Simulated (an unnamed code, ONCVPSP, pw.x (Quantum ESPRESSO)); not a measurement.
**Pt: does the ONCV potential hold in the solid?**

- Element: Pt (Z = 78)
- Generator: ONCVPSP 4.0.1.1 (patched build)
- Type: optimised norm-conserving Vanderbilt (ONCV)
- Functional: PBE
- Relativity: scalar-relativistic
- Frozen core: [Xe] 4f14
- Valence charge: 10
- Reference configuration: 5d9 6s0.5 6p0.5
- Partial waves: 6s: rc 2.45 bohr, ncon 4, nbas 7, qcut 2.8 1/bohr, 3 projectors, debl 3.5 Ha; 6p: rc 2.60 bohr, ncon 4, nbas 9, qcut 3.8 1/bohr, 2 projectors, debl 0.9 Ha; 5d: rc 2.20 bohr, ncon 4, nbas 9, qcut 7.2 1/bohr, 2 projectors, debl 1 Ha
- Local potential: polynomial inside 2.10 bohr (lpopt 5, dvloc0 2 Ha)
- Core correction: Teter function, fcfact 4.25, rcfact 1.3

Crystal test: fcc Pt in pw.x 7.5, no spin, 14³ k-points, Fermi–Dirac smearing 0.01 Ry, cutoffs 50/200 Ry. The reference is all-electron LAPW (unnamed code) with the same functional, mesh and smearing; V0 and B0 come from Birch–Murnaghan fits to the pressures at five volumes. Errors are pseudo minus all-electron; Δ is the rms difference of the E(V) curves that follow from these fits, minima aligned, over ±6 % about the mean V0. Mesh and smearing are coarse, so the numbers serve the comparison and aren't converged zero-temperature values; the lattice is a test structure that the element need not adopt.

All-electron: a0 = 3.973 Å (V0 = 15.67 Å³/atom), B0 = 245.3 GPa.

Problem. How far does the potential miss the all-electron equation of state?

Solution. mean pressure error (GPa): +2.55; a0 (Å): 3.986; a0 error (%): +0.34; B0 error (%): -2.6; Δ (meV/atom): 8.6. Atomic configuration tests: 1 of 4 tests not solved or not reliable.

```
V (Å³/atom)  P all-electron (GPa)  P pseudo (GPa)
     14.858                 15.18           18.11
     15.249                  7.27           10.00
     15.640                  0.53            3.08
     16.031                 -5.20           -2.83
     16.422                -10.06           -7.87
```

Problem. At the middle volume, how do free energy and pressure move when the wave cutoff is lowered (ecutrho kept at four times it)?

Solution.

```tsv
cutoff (Ry)	shift of F (meV/atom)	shift of P (GPa)
22	+8232.5	-286.55
30	+1011.5	-61.41
40	+33.5	-3.60
```

Input at the middle volume:

```
&control
  calculation='scf', prefix='x', pseudo_dir='./', outdir='./tmp', tstress=.true., disk_io='none'
/
&system
  ibrav=0, nat=1, ntyp=1, ecutwfc=50, ecutrho=200, nbnd=12,
  occupations='smearing', smearing='fd', degauss=0.01
/
&electrons
  conv_thr=1e-09, mixing_beta=0.4, electron_maxstep=70
/
ATOMIC_SPECIES
Pt 1.0 Pt.UPF
CELL_PARAMETERS angstrom
  0.00000000 1.98488607 1.98488607
  1.98488607 0.00000000 1.98488607
  1.98488607 1.98488607 0.00000000
ATOMIC_POSITIONS crystal
Pt 0.0000 0.0000 0.0000
K_POINTS automatic
14 14 14 0 0 0
```

```bash
pw.x < Pt.scf.in > Pt.scf.out
```

Lines of the output:

```
Message from routine setup:
     using ibrav=0 with symmetry is DISCOURAGED, use correct ibrav instead
     lattice parameter (alat)  =       5.3046  a.u.
     unit-cell volume          =     105.5440 (a.u.)^3
     number of electrons       =        10.00
     number of Kohn-Sham states=           12
     kinetic-energy cutoff     =      50.0000  Ry
     charge density cutoff     =     200.0000  Ry
     scf convergence threshold =      1.0E-09
     Exchange-correlation= PBE
     number of k points=   104  Fermi-Dirac smearing, width (Ry)=  0.0100
     iteration #  1     ecut=    50.00 Ry     beta= 0.40
     total energy              =     -60.45173853 Ry
     estimated scf accuracy    <       0.14052840 Ry
     iteration #  2     ecut=    50.00 Ry     beta= 0.40
     total energy              =     -60.46926738 Ry
     estimated scf accuracy    <       0.00359196 Ry
     iteration #  3     ecut=    50.00 Ry     beta= 0.40
     negative rho (up, down):  5.416E-07 0.000E+00
     total energy              =     -60.47011092 Ry
     estimated scf accuracy    <       0.00016987 Ry
     iteration #  4     ecut=    50.00 Ry     beta= 0.40
     negative rho (up, down):  8.920E-08 0.000E+00
     total energy              =     -60.47011762 Ry
     estimated scf accuracy    <       0.00002675 Ry
     iteration #  5     ecut=    50.00 Ry     beta= 0.40
     total energy              =     -60.47012296 Ry
     estimated scf accuracy    <       0.00000004 Ry
     iteration #  6     ecut=    50.00 Ry     beta= 0.40
     total energy              =     -60.47012302 Ry
     estimated scf accuracy    <          1.7E-09 Ry
     iteration #  7     ecut=    50.00 Ry     beta= 0.40
     the Fermi energy is    16.9189 ev
!    total energy              =     -60.47012302 Ry
     estimated scf accuracy    <          6.7E-10 Ry
     smearing contrib. (-TS)   =      -0.00687193 Ry
     The total energy is F=E-TS. E is the sum of the following terms:
     one-electron contribution =      14.99870353 Ry
     hartree contribution      =       4.17352757 Ry
     xc contribution           =     -18.51851021 Ry
     ewald contribution        =     -61.11697198 Ry
     convergence has been achieved in   7 iterations
          total   stress  (Ry/bohr**3)                   (kbar)     P=       30.77
     Message from routine punch:
     Nothing written, as per user request (disk_io='none')
```

The run at the middle volume (104 k-points, 7 iterations) took about 14 s on one core of a shared host (Neoverse-N1, 64 threads, 124 GiB, load 55).
